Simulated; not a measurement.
# YV: rattling a relaxed structure

It was reached by relaxing an invented guess, and it needn't be the stable form of this composition.

Computed with an electronic-structure code, DFT PBE, scalar-relativistic, plane waves, PAW. Cutoff 420 eV; k points 16×16×16 on the computed 2-atom cell (Γ-centred); Gaussian smearing, width 0.10 eV; collinear spin from starting moments 0.3 3.0 μB.

The cell below (2 atoms, space group Pm-3m (No. 221)) is relaxed within its symmetry.

```cif
data_structure
_symmetry_space_group_name_H-M 'P 1'
_symmetry_Int_Tables_number 1
_cell_length_a 3.6168
_cell_length_b 3.6168
_cell_length_c 3.6168
_cell_angle_alpha 90.000
_cell_angle_beta 90.000
_cell_angle_gamma 90.000
_cell_volume 47.31
loop_
_atom_site_label
_atom_site_type_symbol
_atom_site_fract_x
_atom_site_fract_y
_atom_site_fract_z
_atom_site_occupancy
Y1 Y 0.50000 0.50000 0.50000 1
V1 V 0.00000 0.00000 0.00000 1
```

For the test a repeat of it with 4 atoms (edges 3.62, 3.62, 7.23 Å) was strained at random (σ = 1.5 % a component), the atoms were moved at random (σ = 0.10 Å), and all was relaxed again on a coarse 6×6×4 mesh (in the run’s order of axes) with 0.20 eV smearing, with no symmetry imposed.

Another magnetic order may lie lower.

**Question.** What happens?

**Answer.** It returns, within 1 meV/atom of the unmoved cell on that mesh and with the same symmetry when read at 0.1 Å (C2/m at 0.01 Å, so small strains and shifts remain). No instability shows in this cell; modes of other wave vectors, which need another repeat, aren't tested.

Wall time of the runs, where recorded: PBE single point (4 atoms), 10 s; PBE cell relaxation (2 runs, 2 to 4 atoms), 58 s to 2.2 min each. They ran on one thread of Intel Xeon Platinum 8488C (Sapphire Rapids). Launch command: `dft run input.yaml --threads 1 --pin off --max-ram 2048MiB --backend cpu --events-out ev --progress --plain --runs-dir out`. The times give a sense of scale, and aren't a controlled comparison. The hosts were shared, so the times are rough. The program was a development build.
